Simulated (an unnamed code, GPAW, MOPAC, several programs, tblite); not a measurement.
Many methods on one cell: AsSb (buckled honeycomb monolayer)

AsSb (buckled honeycomb monolayer), relaxed with r2SCAN in the unnamed code, was computed with several methods. The sheet's in-plane cell has a = 3.838 Å, b = 3.838 Å (γ = 120.0°), and its outermost atoms lie 1.49 Å apart along the normal. As has 3 Sb at 2.67 Å; Sb has 3 As at 2.67 Å. Computed, not measured; no magnetism was allowed, and whether the structure is a known phase isn't checked.

```cif
data_structure
_symmetry_space_group_name_H-M 'P 1'
_symmetry_Int_Tables_number 1
_cell_length_a 3.8384
_cell_length_b 3.8384
_cell_length_c 26.6226
_cell_angle_alpha 90.000
_cell_angle_beta 90.000
_cell_angle_gamma 120.000
_cell_volume 339.70
loop_
_atom_site_label
_atom_site_type_symbol
_atom_site_fract_x
_atom_site_fract_y
_atom_site_fract_z
_atom_site_occupancy
As1 As 0.33333 0.66667 0.31786 1
Sb1 Sb 0.66667 0.33333 0.37371 1
```
Two periodic directions, a and b.

Gaps and times are for a single point on this cell. Times are rough, from shared hosts (Arm Neoverse V2), and each method has its own mesh and cell size. PM7 (MOPAC): levels, charges or heat of formation failed a check of plausibility, so no values are given. PM6 (MOPAC), PM7 (MOPAC), GFN1-xTB (tblite), GFN2-xTB (tblite) treat a cluster of cells at its zone centre, which samples few k points: where these miss a band edge, the gap comes out too large for that reason alone. Gaps from k meshes are read at a limited set of points (mesh, symmetry points, PBE's band edges), so each method's own least gap may be somewhat smaller. xTB and the PM methods were fitted mostly to molecules, and can miss a solid's gap by electronvolts. Minimal bases can be far off for gaps. GLLB-SC's gap includes the derivative discontinuity. d marks a direct gap, i an indirect one (no mark: not told apart), a dash a value that wasn't computed or didn't pass its checks.

| method | kind | gap (eV) | atoms computed | processor time |
| --- | --- | --- | --- | --- |
| PM6 (MOPAC) | semi-empirical | 6.12 | 18 | |
| PM7 (MOPAC) | semi-empirical | – | 18 | |
| GFN1-xTB (tblite) | tight binding | 1.33 | 18 | |
| GFN2-xTB (tblite) | tight binding | 1.41 | 18 | |
| PBE/single zeta (GPAW) | small basis | 1.67 i | 2 | |
| light PBE (260 eV and a coarse mesh) | light plane-wave | 1.52 i | 2 | 3.8 s |
| PBE | semilocal | 1.53 i | 2 | 14 s |
| r2SCAN | semilocal | 1.83 i | 2 | 40 s |
| GLLB-SC (GPAW) | model potential | 2.44 | 2 | |

Against r2SCAN (1.83 eV) and with closed or daggered gaps left aside, the nearest gap at the points sampled is that of PBE/single zeta (GPAW) (-0.16 eV) and the farthest that of PM6 (MOPAC) (+4.29 eV). r2SCAN is only a yardstick of convenience: semilocal gaps usually lie below measured ones, which GLLB-SC and hybrids aim to mend.

No spin-orbit coupling is included; it can move band edges with weight on the heavy atoms by tenths of an eV.
